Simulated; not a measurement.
All numbers below come from DFT PBE, scalar-relativistic, plane waves, PAW. All cells share a 420 eV cutoff and Γ-centred k meshes spaced at most about 0.3 Å⁻¹ (about 0.25 or finer for metals, 2π included). No spin polarisation.

All energies are static (0 K, no zero-point motion).

Problem. Order these relaxed structures of Ru₂Pt by energy, lowest first, with the energy over the lowest of them.
A.

```cif
data_structure
_symmetry_space_group_name_H-M 'P-3m1'
_symmetry_Int_Tables_number 164
_cell_length_a 2.7271
_cell_length_b 2.7271
_cell_length_c 6.7270
_cell_angle_alpha 90.000
_cell_angle_beta 90.000
_cell_angle_gamma 120.000
_cell_volume 43.33
loop_
_atom_site_label
_atom_site_type_symbol
_atom_site_symmetry_multiplicity
_atom_site_Wyckoff_symbol
_atom_site_fract_x
_atom_site_fract_y
_atom_site_fract_z
_atom_site_occupancy
Ru1 Ru 2 d 0.33333 0.66667 0.34717 1
Pt1 Pt 1 a 0.00000 0.00000 0.00000 1
```

B.

```cif
data_structure
_symmetry_space_group_name_H-M 'P6/mmm'
_symmetry_Int_Tables_number 191
_cell_length_a 4.3491
_cell_length_b 4.3491
_cell_length_c 2.6964
_cell_angle_alpha 90.000
_cell_angle_beta 90.000
_cell_angle_gamma 120.000
_cell_volume 44.17
loop_
_atom_site_label
_atom_site_type_symbol
_atom_site_symmetry_multiplicity
_atom_site_Wyckoff_symbol
_atom_site_fract_x
_atom_site_fract_y
_atom_site_fract_z
_atom_site_occupancy
Ru1 Ru 2 d 0.33333 0.66667 0.50000 1
Pt1 Pt 1 a 0.00000 0.00000 0.00000 1
```

C.

```cif
data_structure
_symmetry_space_group_name_H-M 'I4/mmm'
_symmetry_Int_Tables_number 139
_cell_length_a 4.3652
_cell_length_b 4.3652
_cell_length_c 5.4488
_cell_angle_alpha 90.000
_cell_angle_beta 90.000
_cell_angle_gamma 90.000
_cell_volume 103.83
loop_
_atom_site_label
_atom_site_type_symbol
_atom_site_symmetry_multiplicity
_atom_site_Wyckoff_symbol
_atom_site_fract_x
_atom_site_fract_y
_atom_site_fract_z
_atom_site_occupancy
Ru1 Ru 4 d 0.00000 0.50000 0.25000 1
Pt1 Pt 2 a 0.00000 0.00000 0.00000 1
```

Solution. A (0 meV/atom), B (240 meV/atom), C (825 meV/atom). Forms: A P-3m1; B P6/mmm; C I4/mmm. Counting all near atoms (those within 1.25 times the shortest distance at each site; a plus sign parts nearer from farther groups): A has Ru 12, Pt 12; B has Ru 11, Pt 14; C has Ru 6+4, Pt 8. All come from invented guesses. Shaken at random and relaxed again, A came back.

These runs have no spin–orbit coupling, which can matter for Pt. Cells without such a test can be saddle points. Some candidate types were left out of the draw beforehand, so a known form may be missing.
